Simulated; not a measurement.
# NiF2, rutile type: two electronic states of one cell

An SCF can end in more than one state. Here NiF2, rutile type, a known structure type filled with other elements, at an estimated volume, is run from each state found earlier: which lies lowest, and what else changes?

All numbers below are computed with an electronic-structure code (DFT, PBE, with U_eff = 1.97 eV on Ni d, plane waves, PAW).

### 1 The structure

The structure is tetragonal, space group P4_2/mnm (No. 136). The conventional cell has a = 4.783 Å, b = 4.783 Å, c = 3.144 Å, α = 90.00°, β = 90.00°, γ = 90.00°. Ni (site symmetry mmm) has 6 F at 2.06 Å as nearest neighbours. F (site symmetry m2m) has 3 Ni at 2.06 Å as nearest neighbours.

In its conventional cell, by symmetry (the run takes the cell typed in the input):

```cif
data_structure
_symmetry_space_group_name_H-M 'P4_2/mnm'
_symmetry_Int_Tables_number 136
_cell_length_a 4.7829
_cell_length_b 4.7829
_cell_length_c 3.1440
_cell_angle_alpha 90.000
_cell_angle_beta 90.000
_cell_angle_gamma 90.000
_cell_volume 71.92
loop_
_atom_site_label
_atom_site_type_symbol
_atom_site_symmetry_multiplicity
_atom_site_Wyckoff_symbol
_atom_site_fract_x
_atom_site_fract_y
_atom_site_fract_z
_atom_site_occupancy
Ni1 Ni 2 a 0.00000 0.00000 0.00000 1
F1 F 4 f 0.30400 0.30400 0.00000 1
```

The states: A, Ni1 up, Ni2 up (collinear spin); B, Ni1 down, Ni2 up (collinear spin). Each run reads its own saved solution as saved_state.

### 2 Run from state A

Input file input.yaml:

```yaml
crystal:
  lattice:
    - [4.78288225, 0.0, 0.0]
    - [0.0, 4.78288225, 0.0]
    - [0.0, 0.0, 3.14403567]
  atoms:
    - { symbol: Ni, position: [0.0, 0.0, 0.0], spin: 2.0 }
    - { symbol: Ni, position: [0.5, 0.5, 0.5], spin: 2.0 }
    - { symbol: F, position: [0.304, 0.304, 0.0] }
    - { symbol: F, position: [0.696, 0.696, 0.0] }
    - { symbol: F, position: [0.804, 0.196, 0.5] }
    - { symbol: F, position: [0.196, 0.804, 0.5] }
kpoints:
  mp_grid: { grid: [5, 5, 7], shift: [0, 0, 0] }
magnetization:
  spin_polarized: true
scf:
  occupations: { method: gaussian, width: 0.088 }
  lower_state_search: "off"
  max_iter: 200
hamiltonian:
  pseudopotentials: { kind: paw }
  xc: pbe
  hubbard:
    projectors: all-electron-ortho-atomic
    sites: [{ species: Ni, l: d, u_eff: 1.97 }]
basis:
  ecutwfc: 420
  fft_grid_basis: typed
output:
  forces: true
  stress: true
  eigenvalues: true
  bader: true
  populations: true
  elf: true
  write_potential: true
  volumetric_format: npy
  dos:
    e_range: [-12, 8]
    de: 0.05
    projected: { site_lists: { F: [F], Ni: [Ni] } }
checkpoint:
  read: saved_state
```

Standard output, shortened:

```text
Warning: checkpoint.read: basis.xc_grid differs: saved 1, current 2 (points along each axis for each point of the dense box; where the key is left out runs that use forces, runs that use the stress, dielectric runs by a finite field, finite-displacement phonons, runs of [...]
Warning: RAYON_NUM_THREADS=1 ignored (pool sized by the plan → 1); use --threads N
Ni: projections on atomic orbitals take those of the free atom [Ne] 3s2 3p6 3d8 4s2, of charge +0.00 (hamiltonian.pseudopotentials.projection_atoms); the dataset's partial waves leave at most 1.6e-6 of an orbital's norm unspanned inside its sphere
F: projections on atomic orbitals take those of the free atom [He] 2s2 2p5, of charge +0.00 (hamiltonian.pseudopotentials.projection_atoms); the dataset's partial waves leave at most 1.6e-8 of an orbital's norm unspanned inside its sphere
[...]
Pseudopotentials: kind: paw
Pseudopotential: Ni, paw, valence charge 18, recommended cutoff 420 eV (normal), Ni.paw
Pseudopotential: F, paw, valence charge 7, recommended cutoff 420 eV (normal), F.paw
Functional definition: PBE
[...]
Crystal: 6 atoms, lattice volume = 71.923 Å³
Basis set: ecut = 420 eV, 1427 PW (Γ), exchange–correlation on 64×64×48 points (8 copies of the dense FFT grid, shifted against one another)
Bands: 41, of which v1, the nominal top of the filled ones, is band 32 counted from 1 (31 counted from 0)
Symmetry: 16 space group operations
Space group: P42/mnm (ITA 136), of the structure as read, at distance tolerance 4.2e-5 Å
[...]
Per-site moments (μB) at R_I (Å): [(1.7190303490318835, 0.8482077249260164), (1.7190303490318817, 0.8482077249260164), (0.10698909724521218, 0.8482077249260164), (0.10698909724521229, 0.8482077249260164), (0.10698909724521223, 0.8482077249260164), (0.10698909724521213, 0.8482077249260164)]
Free energy (F): -14911.410155 eV
[...]
E sigma→0 (E₀):  -14911.410155 eV
Fermi energy:    6.189545 eV
[...]
--- Forces (eV/Å), atoms counted from 1 ---
  atom   1  Ni     0.00000000    -0.00000000    -0.00000000
  atom   2  Ni     0.00000000    -0.00000000    -0.00000000
  atom   3  F      0.04745155     0.04745155     0.00000000
  atom   4  F     -0.04745155    -0.04745155    -0.00000000
  atom   5  F      0.04745155    -0.04745155    -0.00000000
  atom   6  F     -0.04745155     0.04745155     0.00000000
[...]
--- Stress (GPa, compression-positive) ---
       -2.844579       0.000000       0.000000
        0.000000      -2.844579       0.000000
        0.000000       0.000000      -3.058620
  P = ⅓ Tr σ = -2.9159 GPa (-29.159 kbar)
--- Band table (eV; the first three rows and the last of 48) ---
[...]
Occupation matrices written to <dir>
--- Löwdin populations: 6 sites ---
  site symbol       q [e]    m [muB]
     0     Ni     16.6514     1.7377
     1     Ni     16.6514     1.7377
     2      F      7.6256     0.1296
     3      F      7.6256     0.1296
     4      F      7.6256     0.1296
     5      F      7.6256     0.1296
  spilling = 0.003041 (of n_electrons = 64.000000)
--- Bader charges: 6 sites ---
  site symbol  charge [e]  shift [e]    m [muB]
     0     Ni      1.4318     0.0041     1.7702
     1     Ni      1.4318     0.0041     1.7702
     2      F     -0.7159     0.0020     0.1149
     3      F     -0.7159     0.0020     0.1149
     4      F     -0.7159     0.0020     0.1149
     5      F     -0.7159     0.0020     0.1149
  estimated error of the sums over rays = 1.9e-4 e
```

Wall time 59 s (1 thread of an Arm CPU, shared host); peak memory 0.43 GiB.

### 3 What state A looks like

States per cell by energy window, from dos.tsv and pdos.tsv (tetrahedra; eV from the Fermi level):

| from | to | total | up | down | F p | Ni d |
| --- | --- | --- | --- | --- | --- | --- |
| -8.0 | -7.0 | 0.30 | 0.30 | 0.00 | 0.21 | 0.07 |
| -7.0 | -6.0 | 5.18 | 3.71 | 1.47 | 3.47 | 1.40 |
| -6.0 | -5.0 | 5.53 | 3.10 | 2.43 | 4.29 | 1.05 |
| -5.0 | -4.0 | 7.85 | 3.01 | 4.83 | 6.39 | 1.34 |
| -4.0 | -3.0 | 7.14 | 3.95 | 3.19 | 4.49 | 2.58 |
| -3.0 | -2.0 | 6.46 | 5.91 | 0.55 | 2.09 | 4.30 |
| -2.0 | -1.0 | 7.56 | 2.02 | 5.52 | 1.82 | 5.69 |
| -1.0 | 0.0 | 0.00 | 0.00 | 0.00 | 0.00 | 0.00 |
| 0.0 | 1.0 | 0.00 | 0.00 | 0.00 | 0.00 | 0.00 |
| 1.0 | 2.0 | 2.71 | 0.00 | 2.71 | 0.24 | 2.39 |
| 2.0 | 3.0 | 1.29 | 0.00 | 1.29 | 0.23 | 1.05 |
| 3.0 | 4.0 | 0.13 | 0.08 | 0.05 | 0.01 | 0.00 |
| 4.0 | 5.0 | 0.37 | 0.21 | 0.16 | 0.04 | 0.00 |

On the mesh the valence top lies at -1.15 eV and the conduction bottom at 1.15 eV on this scale.

By element, from the tables in the log (a charge is positive for electrons lost): Löwdin charges also hold the electrons that the projection spills.

| element | atoms | Bader charge (e) | Bader volume (Å³) | Löwdin charge (e) | Bader moment, size (μB) |
| --- | --- | --- | --- | --- | --- |
| Ni | 2 | +1.43 | 9.6 | +1.35 | 1.77 |
| F | 4 | -0.72 | 13.2 | -0.63 | 0.11 |

Löwdin charges rest on a small set of atomic orbitals that misses 0.3 % of the electrons, so they need not add up to the cell's charge and can differ from Bader's even in sign.

Occupation eigenvalues of the Hubbard shells:

| atom | shell | spin | eigenvalues |
| --- | --- | --- | --- |
| Ni1 | d | up | 1.00 1.00 1.00 1.00 1.00 |
| Ni1 | d | down | 0.12 0.13 1.00 1.00 1.00 |
| Ni2 | d | up | 1.00 1.00 1.00 1.00 1.00 |
| Ni2 | d | down | 0.12 0.13 1.00 1.00 1.00 |

The main site moments: Ni1 up, Ni2 up.

### 4 Run from state B

input.yaml, as its differences from that of step 2:

```diff
@@ -12,4 +12,19 @@
     - { symbol: F, position: [0.196, 0.804, 0.5] }
+  symmetry: { detect: false, time_reversal: true }
 kpoints:
   mp_grid: { grid: [5, 5, 7], shift: [0, 0, 0] }
+  band_path:
+    path:
+      - [0.0, 0.0, 0.0]
+      - [0.0, 0.5, 0.0]
+      - [0.5, 0.5, 0.0]
+      - [0.0, 0.0, 0.0]
+      - [0.0, 0.0, 0.5]
+      - [0.0, 0.5, 0.5]
+      - [0.5, 0.5, 0.5]
+      - [0.0, 0.0, 0.5]
+      - [0.0, 0.5, 0.0]
+      - [0.0, 0.5, 0.5]
+      - [0.5, 0.5, 0.0]
+    npoints: 6
 magnetization:
```

Standard output, shortened:

```text
Warning: checkpoint.read: basis.xc_grid differs: saved 1, current 2 (points along each axis for each point of the dense box; where the key is left out runs that use forces, runs that use the stress, dielectric runs by a finite field, finite-displacement phonons, runs of [...]
Warning: RAYON_NUM_THREADS=1 ignored (pool sized by the plan → 1); use --threads N
Ni: projections on atomic orbitals take those of the free atom [Ne] 3s2 3p6 3d8 4s2, of charge +0.00 (hamiltonian.pseudopotentials.projection_atoms); the dataset's partial waves leave at most 1.6e-6 of an orbital's norm unspanned inside its sphere
F: projections on atomic orbitals take those of the free atom [He] 2s2 2p5, of charge +0.00 (hamiltonian.pseudopotentials.projection_atoms); the dataset's partial waves leave at most 1.6e-8 of an orbital's norm unspanned inside its sphere
[...]
[... 4 set-up lines as earlier in the session ...]
[...]
Crystal: 6 atoms, lattice volume = 71.923 Å³
[...]
WARN: the starting moments were not kept: 1 of 2 ended reversed and 1 kept their direction, counting a site from 0.1 of the cell's largest site moment. The largest reversed, site 0 (counted from 0, in the order of the report's site_moments_mub), started with +2.0 μB and closes at -1.7e0 [...]
  atom   2  Ni     0.00000001    -0.00000006     0.00000005
  atom   3  F      0.02708657     0.02713284    -0.00006118
  atom   4  F     -0.02708656    -0.02713284     0.00006118
  atom   5  F      0.02707450    -0.02713476    -0.00005697
  atom   6  F     -0.02707451     0.02713475     0.00005698
[...]
--- Stress (GPa, compression-positive) ---
       -3.059739      -0.000025      -0.000102
        0.000133      -3.059731       0.000199
       -0.000117      -0.000044      -3.840410
  P = ⅓ Tr σ = -3.3200 GPa (-33.200 kbar)
--- Band table (eV; the first three rows and the last of 176) ---
[...]
Occupation matrices written to <dir>
--- Löwdin populations: 6 sites ---
  site symbol       q [e]    m [muB]
     0     Ni     16.6619    -1.7059
     1     Ni     16.6619     1.7059
     2      F      7.6209     0.0455
     3      F      7.6209     0.0455
     4      F      7.6209    -0.0455
     5      F      7.6209    -0.0455
  spilling = 0.003008 (of n_electrons = 64.000000)
--- Bader charges: 6 sites ---
  site symbol  charge [e]  shift [e]    m [muB]
     0     Ni      1.4237     0.0040    -1.7306
     1     Ni      1.4238     0.0040     1.7306
     2      F     -0.7119     0.0020     0.0394
     3      F     -0.7119     0.0020     0.0394
     4      F     -0.7119     0.0020    -0.0394
     5      F     -0.7119     0.0020    -0.0394
  estimated error of the sums over rays = 1.9e-4 e
```

Run time: 2.6 min. Hardware: 1 thread of an Arm CPU, shared host; peak memory 0.67 GiB.

### 5 State B: levels and charges

States per cell by energy window, from dos.tsv and pdos.tsv (tetrahedra; eV from the Fermi level):

| from | to | total | up | down | F p | Ni d |
| --- | --- | --- | --- | --- | --- | --- |
| -8.0 | -7.0 | 0.25 | 0.13 | 0.13 | 0.18 | 0.04 |
| -7.0 | -6.0 | 5.69 | 2.85 | 2.85 | 3.87 | 1.48 |
| -6.0 | -5.0 | 5.85 | 2.93 | 2.93 | 4.50 | 1.18 |
| -5.0 | -4.0 | 7.64 | 3.82 | 3.82 | 6.31 | 1.22 |
| -4.0 | -3.0 | 4.99 | 2.49 | 2.49 | 3.89 | 1.06 |
| -3.0 | -2.0 | 9.58 | 4.79 | 4.79 | 2.71 | 6.77 |
| -2.0 | -1.0 | 6.00 | 3.00 | 3.00 | 1.28 | 4.69 |
| -1.0 | 0.0 | 0.00 | 0.00 | 0.00 | 0.00 | 0.00 |
| 0.0 | 1.0 | 0.00 | 0.00 | 0.00 | 0.00 | 0.00 |
| 1.0 | 2.0 | 4.00 | 2.00 | 2.00 | 0.50 | 3.42 |
| 2.0 | 3.0 | 0.00 | 0.00 | 0.00 | 0.00 | 0.00 |
| 3.0 | 4.0 | 0.14 | 0.07 | 0.07 | 0.01 | 0.00 |
| 4.0 | 5.0 | 0.40 | 0.20 | 0.20 | 0.04 | 0.00 |

On the mesh the valence top lies at -1.39 eV and the conduction bottom at 1.39 eV on this scale.

Gathered by element (positive charge: electrons given up): Löwdin charges also hold the electrons that the projection spills.

| element | atoms | Bader charge (e) | Bader volume (Å³) | Löwdin charge (e) | Bader moment, size (μB) |
| --- | --- | --- | --- | --- | --- |
| Ni | 2 | +1.42 | 9.6 | +1.34 | 1.73 |
| F | 4 | -0.71 | 13.2 | -0.62 | 0.04 |

Löwdin charges rest on a small set of atomic orbitals that misses 0.3 % of the electrons, so they need not add up to the cell's charge and can differ from Bader's even in sign.

Occupation eigenvalues of the Hubbard shells:

| atom | shell | spin | eigenvalues |
| --- | --- | --- | --- |
| Ni1 | d | up | 0.13 0.13 1.00 1.00 1.00 |
| Ni1 | d | down | 0.99 1.00 1.00 1.00 1.00 |
| Ni2 | d | up | 0.99 1.00 1.00 1.00 1.00 |
| Ni2 | d | down | 0.13 0.13 1.00 1.00 1.00 |

The main site moments: Ni1 down, Ni2 up.

### 6 The states side by side

| state | free energy (meV/atom) | largest site moment (μB) | size of the net moment (μB/cell) | gap (eV) | pressure (GPa) | largest force (eV/Å) | SCF cycles |
| --- | --- | --- | --- | --- | --- | --- | --- |
| A | 11.9 | 1.72 | 4.00 | 2.29 | -2.9 | 0.07 | 13 |
| B | 0.0 | 1.69 | 0.00 | 2.74 | -3.3 | 0.04 | 12 |

**Reading.** State B wins by 11.9 meV per atom over A. Gaps that take in a band path and gaps read on the mesh alone aren't sampled alike. Every run converged, so convergence alone does not show that a state is the lowest.

Keep in mind: gaps of Fe, Co and Ni magnets can come out low on these datasets.
